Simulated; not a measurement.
The calculation used an electronic-structure code, DFT PBE, scalar-relativistic, plane waves, PAW. All cells share a 420 eV cutoff and Γ-centred k meshes spaced at most about 0.3 Å⁻¹ (about 0.25 or finer for metals, 2π included). No spin polarisation in the final relaxations.

All energies are static (0 K, no zero-point motion).

Two forms of SrPt2 were relaxed alike.

A.

```
CELL_PARAMETERS angstrom
3.17770 0.00000 0.00000
-1.58885 2.75197 0.00000
0.00000 0.00000 7.04911
ATOMIC_POSITIONS crystal
Sr 0.00000 0.00000 0.50000
Pt 0.33333 0.66667 0.84145
Pt 0.66667 0.33333 0.15855
```

B.

```
CELL_PARAMETERS angstrom
0.00000 3.36094 3.36094
3.36094 0.00000 3.36094
3.36094 3.36094 0.00000
ATOMIC_POSITIONS crystal
Sr 0.50000 0.50000 0.50000
Pt 0.25000 0.25000 0.25000
Pt 0.75000 0.75000 0.75000
```

Question: Which would you expect to be lower, and how large is the difference?

Answer: A is lower, by 131 meV/atom. A has space group P-3m1 (No. 164), 20.5 Å³/atom and no gap on its mesh; B has the fluorite type, space group Fm-3m (No. 225), 25.3 Å³/atom and no gap. Counting all near atoms (those within 1.25 times the shortest distance at each site; a plus sign parts nearer from farther groups), A has Sr 12, Pt 12 and B has Sr 8, Pt 4+6. The denser one is the lower, and pressure would at first widen the difference. Even the lower one lies +0.19 eV/atom against the reference forms of the elements (uncorrected), so neither is stable at this level. Both come from invented guesses.

Spin–orbit coupling, which can matter for Pt, is left out. Cells relaxed within their symmetry can be saddle points.

Timing: of two of the runs behind this (PBE cell relaxation; inputs of 3 atoms), the shorter needed 16 s of wall time and the longer 1.8 min, on one thread of Arm Neoverse V2. Launch command: `dft run input.yaml --threads 1 --pin off --max-ram 2048MiB --backend cpu --events-out ev --progress --plain --runs-dir out`. The hosts were shared, so the times are rough. The program was a development build.
